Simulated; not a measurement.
Compounds of Cu: energies of formation from the elements

All-electron LAPW under PBE, scalar-relativistic, energies extrapolated to zero smearing, at cells relaxed on PAW files: CuI (F-43m), a = 6.08 Å, b = 6.08 Å, c = 6.08 Å, α = 90.00°, β = 90.00°, γ = 90.00°; Ga₂Cu (P4/mmm), a = 2.87 Å, b = 2.87 Å, c = 5.81 Å, α = 90.00°, β = 90.00°, γ = 90.00°; CuAu (P4/mmm), a = 2.91 Å, b = 2.91 Å, c = 3.54 Å, α = 90.00°, β = 90.00°, γ = 90.00°; Cu₂Se (Fm-3m), a = 5.83 Å, b = 5.83 Å, c = 5.83 Å, α = 90.00°, β = 90.00°, γ = 90.00°; ZnCu (Pm-3m), a = 2.96 Å, b = 2.96 Å, c = 2.96 Å, α = 90.00°, β = 90.00°, γ = 90.00°; Cu₂S (Fm-3m), a = 5.58 Å, b = 5.58 Å, c = 5.58 Å, α = 90.00°, β = 90.00°, γ = 90.00°.

The elements are taken as Au fcc, Cu fcc, Ga alpha-Ga, I solid I2, S S6 rings, Se trigonal Se, Zn hcp, by the same method, without zero-point or thermal terms. PBE lacks dispersion, which leaves layered or molecular solids underbound, be they references or the compound itself. S6 rings stand in for α-S8. The structures needn't be the ground states, and some are hypothetical. Spin–orbit coupling is left out, and cells without a listed moment are non-magnetic or ran without spin. k spacings are 0.16 to 0.3 Å⁻¹, smearing 0.02 to 0.05 eV.

```tsv
compound	ΔE LAPW (eV/atom)	PAW − LAPW (meV/atom)	V (Å³/atom)	volume change by scalar relativity (%)
CuI (F-43m)	-0.139	-2.3	28.07	?
Ga₂Cu (P4/mmm)	-0.076	-0.2	15.93	–
CuAu (P4/mmm)	-0.052	0.2	14.99	?
Cu₂Se (Fm-3m)	0.027	-1.0	16.55	–
ZnCu (Pm-3m)	-0.091	-0.2	13.01	–
Cu₂S (Fm-3m)	-0.062	-1.3	14.46	–
```

Fill in "volume change by scalar relativity (%)" for the row "CuAu (P4/mmm)".

-12.1.

What belongs in the row "CuI (F-43m)", column "volume change by scalar relativity (%)"?

-2.0.

Run times: 19 timed runs behind this (inputs of 2 to 3 atoms) took 3 s to 7.4 min of wall time each (median 51 s), on one thread of various Arm Neoverse and Intel Xeon processors. Launch command of the longest: `dft run input.yaml --threads 1 --pin off --max-ram 2048MiB --backend cpu --events-out ev --progress --plain --runs-dir out`. The hosts were shared with other jobs. The program was a development build.
